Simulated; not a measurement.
**VO2, rutile type: relaxing the atoms in a fixed cell**

The start is VO2, rutile type, a known structure type filled with other elements, at an estimated volume. Where does it settle when we relax the atoms in a fixed cell, and what is it like there?

All numbers below are computed with an electronic-structure code (DFT, r2SCAN, collinear spin, plane waves, PAW).

## (1) Geometry

It takes space group P4_2/mnm (No. 136, tetragonal). The conventional cell has a = 4.534 Å, b = 4.534 Å, c = 2.981 Å, α = 90.00°, β = 90.00°, γ = 90.00°. V (site symmetry mmm) is surrounded by 6 O at 1.95 Å. O (site symmetry m2m) is surrounded by 3 V at 1.95 Å.

Its coordinates follow in the input file.

It starts from an earlier solution of the starting cell (checkpoint.read).

## (2) The relaxation

input.yaml reads:

```yaml
crystal:
  lattice:
    - [4.5342361, 0.0, 0.0]
    - [0.0, 4.5342361, 0.0]
    - [0.0, 0.0, 2.98058771]
  atoms:
    - { symbol: V, position: [0.0, 0.0, 0.0], spin: 1.0 }
    - { symbol: V, position: [0.5, 0.5, 0.5], spin: 1.0 }
    - { symbol: O, position: [0.304, 0.304, 0.0] }
    - { symbol: O, position: [0.696, 0.696, 0.0] }
    - { symbol: O, position: [0.804, 0.196, 0.5] }
    - { symbol: O, position: [0.196, 0.804, 0.5] }
kpoints:
  mp_grid: { grid: [5, 5, 8], shift: [0, 0, 0] }
magnetization:
  spin_polarized: true
scf:
  occupations: { method: gaussian, width: 0.0205 }
  lower_state_search: "off"
hamiltonian:
  pseudopotentials: { kind: paw }
  xc: r2scan
basis:
  ecutwfc: 500
  fft_grid_basis: typed
relax:
  max_steps: 40
  f_tol: 0.03
output:
  forces: true
  stress: true
  eigenvalues: true
  bader: true
  populations: true
  elf: true
  write_potential: true
  volumetric_format: npy
  dos:
    e_range: [-12, 8]
    de: 0.05
    projected: { site_lists: { O: [O], V: [V] } }
  write_density: true
checkpoint:
  read: saved_state
```

Run with:

```
$ dft run input.yaml --threads 2 --pin off --max-ram 4096MiB --backend cpu --events-out ev --progress --plain --runs-dir out
```

The log of the run:

```text
Warning: output.stress: scf.convergence.dr2_threshold = 1e-7 eV (the SCF's general default) is looser than the 6e-10 eV advised for a printed stress (1e-10 eV for each atom of the cell: 6). What an SCF threshold leaves in a stress goes as its square root, and in the free energy as the threshold itself, and one threshold admits the most on a small cell: of the crystals measured, under no hybrid functional and no lock of the moments, on runs that ended without the residual-converged pass, on stresses that held no estimate of that error, the worst erred by over 100 MPa in a component at 1e-7 eV an atom and by under 5 at 1e-10. Every solve of this run answers to scf.convergence.dr2_threshold, and the tensor of one is reported: a single SCF on the reported geometry and on this run's grids (its basis.xc_grid and basis.ecutrho_ratio typed), with scf.convergence.dr2_threshold at 6e-10 eV or tighter, prints it and tightens no other solve. Else set scf.convergence.dr2_threshold to 6e-10 eV or tighter. The threshold is an SCF's pass mark: one that does not reach it within its budget of iterations ends unconverged, or closes short of it on a stop that the run arms, and scf.convergence.dr2_threshold's page says what that costs each kind of run
Warning: RAYON_NUM_THREADS=2 ignored (pool sized by the plan → 2); use --threads N
Engine: dft, x86_64-unknown-linux-gnu
Pseudopotentials: kind: paw
Pseudopotential: V, paw, valence charge 13, recommended cutoff 500 eV (meta_gga), V.paw
Pseudopotential: O, paw, valence charge 6, recommended cutoff 500 eV (meta_gga), O.paw
Functional definition: r2SCAN
  parameter k0 = 0.174
  parameter k1 = 0.065
  parameter a1 = 4.9479
  exchange = r2scan_x(k0 = k0, k1 = k1, a1 = a1)
  correlation = r2scan_c
Crystal: 6 atoms, lattice volume = 61.279 Å³
Basis set: ecut = 500 eV, 1575 PW (Γ), exchange–correlation on 144×144×96 points (64 copies of the dense FFT grid, shifted against one another)
Bands: 32, of which v1, the nominal top of the filled ones, is band 25 counted from 1 (24 counted from 0)
Symmetry: 16 space group operations
Space group: P42/mnm (ITA 136), of the structure as read, at distance tolerance 3.9e-5 Å
Magnetic group: BNS 136.495 (UNI 1155), of the structure as read, at distance tolerance 3.9e-5 Å
k-points: 30 of 200
Non-local potential: V, projectors of the file, l = 0: 3, l = 1: 2, l = 2: 3, l = 3: 1
Non-local potential: O, projectors of the file, l = 0: 2, l = 1: 2, l = 2: 1
PAW form: soft (Blöchl's): semilocal exchange-correlation on the pseudo side does not see the compensation charge
PAW frozen core: V, regenerated for the run's functional (the file was generated under x = pbe(κ = 0.804, μ = 0.2195149727645171), c = pbe(β = 0.06672455060314922))
PAW frozen core: O, regenerated for the run's functional (the file was generated under x = pbe(κ = 0.804, μ = 0.2195149727645171), c = pbe(β = 0.06672455060314922))
PAW one-centre angular grid: V, 590 points (default); XC on 160 Gauss nodes
PAW one-centre angular grid: O, 302 points (default); XC on 160 Gauss nodes
Initial density: read from a saved state, or passed on in memory by an earlier SCF of this step, an earlier step, the calling program or the single point that the run made first
Starting moments: Σ|m| = 2 μB on 2 of 6 sites; this step starts from the density that it was given
Initial wavefunctions: pseudopotential atomic-orbital guess
Functional: x = r2scan, c = r2scan; τ floored in thin density (d = 2e-4 eV/Å³)
iter 1 solved again at ethr=3.88e-6 eV; its pass at ethr=3.10e-3 eV (dr2=1.94e-3 eV) is discarded
SCF iter   1: F=-8113.582726 eV  HF=-8113.492339 eV  |F-HF|=9.04e-2  |Δ(HF+E_count)|=         —  Δρ=4.27e-3 (↑4.27e-3 ↓3.21e-3)  dr2=1.90e-3  dr2_τ=1.90e-3  dr2_m=1.59e-3  M=2.000 μB ∫|m|=2.787 μB  β_m=0.30  ethr=3.88e-6  ⟨swp⟩=2.0  Hψ=10887  notcnv=0
preconditioner: auto → Resta (q_TF=auto, 2.637 Å⁻¹)  ε∞=9.0  [insulator: Δε(μ)=0.030 eV  Ē_g=9.759 eV  σ=0.021 eV  W_gap=0.61  n_scr=18 (ndim 8)  ℏωp=27.7 eV  f_vac=0.025  D(μ)=1.83/eV (n_scr^D=10)  ε∞_Penn≈9.0]
spin=Collinear: Resta preconditioning applied to the charge; magnetization (m = ρ↑ − ρ↓) channel mixes plain (no charge-response kernel on spin).
SCF iter   2: F=-8113.585574 eV  HF=-8113.569273 eV  |F-HF|=1.63e-2  |Δ(HF+E_count)|=   7.69e-2  Δρ=3.09e-3 (↑3.09e-3 ↓2.32e-3)  dr2=9.84e-4  dr2_τ=9.04e-4  dr2_m=8.23e-4  M=2.000 μB ∫|m|=2.785 μB  β_m=0.30  ethr=3.79e-6  ⟨swp⟩=2.0  Hψ=4076  notcnv=0  κ⁻¹=1.0e0(r=1)
SCF iter   3: F=-8113.586145 eV  HF=-8113.581827 eV  |F-HF|=4.32e-3  |Δ(HF+E_count)|=   1.26e-2  Δρ=1.34e-3 (↑1.34e-3 ↓9.41e-4)  dr2=1.11e-4  dr2_τ=1.69e-4  dr2_m=4.03e-4  M=2.000 μB ∫|m|=2.784 μB  β_m=0.30  ethr=1.97e-6  ⟨swp⟩=2.0  Hψ=3840  notcnv=0  κ⁻¹=2.1e-1(r=2)
SCF iter   4: F=-8113.586283 eV  HF=-8113.584515 eV  |F-HF|=1.77e-3  |Δ(HF+E_count)|=   2.69e-3  Δρ=6.11e-4 (↑6.11e-4 ↓5.91e-4)  dr2=3.53e-6  dr2_τ=4.71e-5  dr2_m=2.01e-4  M=2.000 μB ∫|m|=2.784 μB  β_m=0.30  ethr=2.21e-7  ⟨swp⟩=2.0  Hψ=3784  notcnv=0  κ⁻¹=4.2e-3(r=3)
SCF iter   5: F=-8113.586323 eV  HF=-8113.585427 eV  |F-HF|=8.97e-4  |Δ(HF+E_count)|=   9.11e-4  Δρ=4.38e-4 (↑4.38e-4 ↓4.22e-4)  dr2=1.56e-6  dr2_τ=2.36e-5  dr2_m=1.03e-4  M=2.000 μB ∫|m|=2.784 μB  β_m=1.20  ethr=7.05e-9  ⟨swp⟩=2.7  Hψ=3517  notcnv=0
Mixer restart at iter 5: flushing history
spin-set hold released at iteration 5 (site moments contracting): the magnetisation degrees of freedom join the quasi-Newton model from the next iteration; the mixer history was flushed
SCF iter   6: F=-8113.586366 eV  HF=-8113.586336 eV  |F-HF|=3.01e-5  |Δ(HF+E_count)|=   9.09e-4  Δρ=9.52e-5 (↑9.52e-5 ↓7.61e-5)  dr2=1.67e-6  dr2_τ=7.77e-7  dr2_m=2.86e-6  M=2.000 μB ∫|m|=2.785 μB  β_m=1.20  ethr=3.12e-9  ⟨swp⟩=3.2  Hψ=4122  notcnv=0  κ⁻¹=1.0e0(r=1)
SCF iter   7: F=-8113.586368 eV  HF=-8113.586362 eV  |F-HF|=6.29e-6  |Δ(HF+E_count)|=   2.60e-5  Δρ=5.58e-5 (↑5.58e-5 ↓3.43e-5)  dr2=1.36e-6  dr2_τ=5.01e-8  dr2_m=9.25e-8  M=2.000 μB ∫|m|=2.785 μB  β_m=1.20  ethr=3.12e-9  ⟨swp⟩=2.0  Hψ=3422  notcnv=0  κ⁻¹=2.9e-3(r=2)
SCF iter   8: F=-8113.586370 eV  HF=-8113.586366 eV  |F-HF|=3.59e-6  |Δ(HF+E_count)|=   4.06e-6  Δρ=4.25e-5 (↑4.25e-5 ↓3.23e-5)  dr2=9.48e-7  dr2_τ=2.58e-8  dr2_m=2.11e-8  M=2.000 μB ∫|m|=2.786 μB  β_m=1.20  ethr=2.73e-9  ⟨swp⟩=2.0  Hψ=2676  notcnv=0  κ⁻¹=3.9e-4(r=3)
SCF iter   9: F=-8113.586371 eV  HF=-8113.586371 eV  |F-HF|=2.29e-7  |Δ(HF+E_count)|=   4.92e-6  Δρ=1.72e-5 (↑1.72e-5 ↓1.64e-5)  dr2=1.70e-7  dr2_τ=5.62e-9  dr2_m=3.53e-9  M=2.000 μB ∫|m|=2.786 μB  β_m=1.20  ethr=1.90e-9  ⟨swp⟩=2.0  Hψ=3425  notcnv=0  κ⁻¹=1.5e-4(r=4)
SCF iter  10: F=-8113.586371 eV  HF=-8113.586371 eV  |F-HF|=2.81e-7  |Δ(HF+E_count)|=   2.66e-8  Δρ=9.59e-6 (↑9.59e-6 ↓9.42e-6)  dr2=4.48e-8  dr2_τ=3.81e-9  dr2_m=5.27e-10  M=2.000 μB ∫|m|=2.786 μB  β_m=1.20  ethr=2.00e-10  ⟨swp⟩=8.2  Hψ=11110  notcnv=0  κ⁻¹=8.6e-5(r=5)
SCF iter  11: F=-8113.586371 eV  HF=-8113.586371 eV  |F-HF|=4.06e-8  |Δ(HF+E_count)|=   2.73e-7  Δρ=4.28e-6 (↑4.28e-6 ↓3.63e-6)  dr2=9.00e-9  dr2_τ=4.32e-10  dr2_m=2.55e-10  M=2.000 μB ∫|m|=2.786 μB  ethr=8.96e-11  ⟨swp⟩=7.0  Hψ=9375  notcnv=0
SCF 1 converged in 11 iterations: F = -8113.586371 eV  dr2 = 9.00e-9
relax step   1: F+E_penalty+E_count = -8113.58637123 eV  Δ(F+E_penalty+E_count) = +0.000e0 eV  max|allowed force component| = 6.161e-2 eV/Å  Δτ_max = 0.0000 Å  (11 SCF iters, accepted)
Initial density: handed on by an earlier stage of this run
Initial wavefunctions: those handed on with the density
iter 1 solved again at ethr=4.66e-8 eV; its pass at ethr=3.10e-3 eV (dr2=2.33e-5 eV) is discarded
SCF iter   1: F=-8113.586869 eV  HF=-8113.586849 eV  |F-HF|=2.01e-5  |Δ(HF+E_count)|=         —  Δρ=1.87e-4 (↑1.87e-4 ↓1.38e-4)  dr2=2.49e-5  dr2_τ=1.28e-4  dr2_m=5.38e-6  M=2.000 μB ∫|m|=2.785 μB  β_m=1.20  ethr=4.66e-8  ⟨swp⟩=2.0  Hψ=6089  notcnv=0  defer=96
preconditioner: auto → Kerker (q_TF=auto, 2.637 Å⁻¹)  [metal: Δε(μ)=0.031 eV  Ē_g=9.759 eV  σ=0.021 eV  W_gap=0.48  n_scr=18 (ndim 8)  ℏωp=27.7 eV  f_vac=0.022  D(μ)=1.97/eV (n_scr^D=10)]
spin=Collinear: Kerker preconditioning applied to the charge; magnetization (m = ρ↑ − ρ↓) channel mixes plain (no charge-response kernel on spin).
SCF iter   2: F=-8113.586879 eV  HF=-8113.586874 eV  |F-HF|=5.06e-6  |Δ(HF+E_count)|=   2.48e-5  Δρ=1.37e-4 (↑1.37e-4 ↓1.02e-4)  dr2=1.77e-5  dr2_τ=3.81e-7  dr2_m=4.05e-7  M=2.000 μB ∫|m|=2.785 μB  β_m=1.20  ethr=4.66e-8  ⟨swp⟩=2.0  Hψ=3308  notcnv=0  defer=96  κ⁻¹=1.0e0(r=1)
preconditioner: auto → Resta (q_TF=auto, 2.637 Å⁻¹)  ε∞=9.0  [insulator: Δε(μ)=0.033 eV  Ē_g=9.759 eV  σ=0.021 eV  W_gap=0.55  n_scr=18 (ndim 8)  ℏωp=27.7 eV  f_vac=0.022  D(μ)=1.98/eV (n_scr^D=10)  ε∞_Penn≈9.0]
spin=Collinear: Resta preconditioning applied to the charge; magnetization (m = ρ↑ − ρ↓) channel mixes plain (no charge-response kernel on spin).
SCF iter   3: F=-8113.586885 eV  HF=-8113.586878 eV  |F-HF|=6.05e-6  |Δ(HF+E_count)|=   4.86e-6  Δρ=1.03e-4 (↑1.03e-4 ↓8.42e-5)  dr2=9.47e-6  dr2_τ=1.98e-7  dr2_m=8.71e-8  M=2.000 μB ∫|m|=2.785 μB  β_m=1.20  ethr=3.54e-8  ⟨swp⟩=1.2  Hψ=1896  notcnv=0  defer=96  κ⁻¹=1.3e-2(r=2)
SCF iter   4: F=-8113.586891 eV  HF=-8113.586889 eV  |F-HF|=2.34e-6  |Δ(HF+E_count)|=   1.01e-5  Δρ=4.41e-5 (↑4.02e-5 ↓4.41e-5)  dr2=1.03e-6  dr2_τ=3.61e-8  dr2_m=4.80e-9  M=2.000 μB ∫|m|=2.786 μB  β_m=1.20  ethr=1.89e-8  ⟨swp⟩=2.0  Hψ=3226  notcnv=0  defer=96  κ⁻¹=1.1e-3(r=3)
SCF iter   5: F=-8113.586891 eV  HF=-8113.586891 eV  |F-HF|=6.19e-7  |Δ(HF+E_count)|=   2.26e-6  Δρ=2.82e-5 (↑2.82e-5 ↓2.25e-5)  dr2=3.79e-7  dr2_τ=1.06e-8  dr2_m=8.06e-9  M=2.000 μB ∫|m|=2.786 μB  β_m=1.20  ethr=2.05e-9  ⟨swp⟩=2.4  Hψ=2845  notcnv=0  defer=96  κ⁻¹=5.5e-4(r=4)
iter 6 did not close the SCF: its close was put off for a magnetic moment that had not settled (scf_convergence_deferred on its scf_iter line)
```

(Part 1 of 2 ends here.)

Timing: the run behind this (6 atoms in its input) took 1.7 min of wall time on 2 threads of Intel Xeon Platinum 8175M (Skylake/Cascade Lake), with a peak memory of 0.69 GiB. The host was shared, and the program was a development build.
